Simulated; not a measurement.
# A Ti vacancy in rutile TiO2, 71 atoms, charge +1

All numbers come from an electronic-structure code (PAW, plane waves, no spin–orbit coupling) at the single k point (¼, ¼, ¼) without its symmetry partners. The atoms were relaxed with PBEsol in a fixed cell; other functionals are single points on those atoms unless said otherwise. The valence top and gap of the host come from its small cell on a dense mesh, with the band extrema sought between the mesh points, lined up by the mean potential, PBEsol gap 1.87 eV, r²SCAN gap 2.24 eV. The charge correction uses an assumed dielectric constant of 100.

Cell: a = 9.183 Å, b = 9.183 Å, c = 8.817 Å, α = 90.00°, β = 90.00°, γ = 90.00°.

Nearest atoms after relaxation, from the placed atom (for vacancies from the middle of the vacant sites): O at 2.04 Å, O at 2.05 Å, O at 2.14 Å, O at 2.15 Å, O at 2.15 Å, O at 2.18 Å, Ti at 2.82 Å, Ti at 2.84 Å.

Chemical potentials μ are those of reference phases of the elements at zero temperature by the same functional (the usual solids, diamond for C, grey Sn, and the molecules H2, N2, O2, F2, Cl2, Br2 and S8).

| functional | E(defect) − E(host) − Σ nμ + q·E_VBM (eV) | monopole (eV) | alignment (eV) | formation energy at E_F = VBM (eV) | moment (μB) | wall time, shared host |
| --- | --- | --- | --- | --- | --- | --- |
| PBEsol | 15.73 | 0.02 | -0.39 | 15.36 | 3.0 | 48 s on NVIDIA H100 (relaxation) |

(1) Estimate the formation energy and moment that r²SCAN gives on these atoms.

r²SCAN one-electron levels near the gap (the ten most localised at most), from the host's valence top, not corrected for the charge's images:

```csv
level (eV),spin,filling,atoms sharing it,element of the atom with most weight
-0.14,down,0.00,44.6,spread
2.33,down,0.00,12.8,Ti
2.34,up,0.00,12.6,Ti
2.41,down,0.00,19.1,Ti
2.42,up,0.00,18.9,Ti
2.45,down,0.00,22.8,spread
2.49,up,0.00,22.6,spread
```

The charge may sit partly in a band of the host, at the cell's one k point and not at the band edge; then the formation energy is too high and the charge correction doesn't apply as it stands.

PBEsol tends to spread a hole over several anions where a hybrid would trap it on one, and single points on PBEsol atoms lack that distortion.

All elements are taken at their own reference at once; growth conditions shift these energies, within the limits that competing phases set.

One k point and a cell of this size can leave errors of several tenths of an eV in such numbers.

## Answers

(1) 16.84 eV at E_F = VBM (17.22 eV before the monopole term 0.02 eV and the alignment -0.40 eV), moment 3.0 μB.

Removing Ti from the oxide is very costly against the metal, at 15.36 eV with PBEsol and 16.84 eV with r²SCAN, because strong, largely ionic Ti–O bonding is lost. The higher r²SCAN value may reflect a stronger binding of the oxide relative to Ti metal. The missing cation leaves the surrounding oxygens short of electrons, so the holes should be mainly O 2p in character. The moment of 3.0 μB, the same with both functionals, is smaller than parallel alignment of all the holes would give, which suggests that some of their spins are opposed.

The nearest oxygens lie farther from the vacant site than a normal Ti–O bond length, while the closest Ti atoms have moved in from their host spacing along c. This is the expected electrostatic response to a missing cation: the oxygens lose its attraction and the neighbouring Ti its repulsion. A Ti vacancy is normally an acceptor that favours negative charge states, but with only the +1 state computed, neither its transition levels nor its preferred charge can be determined.
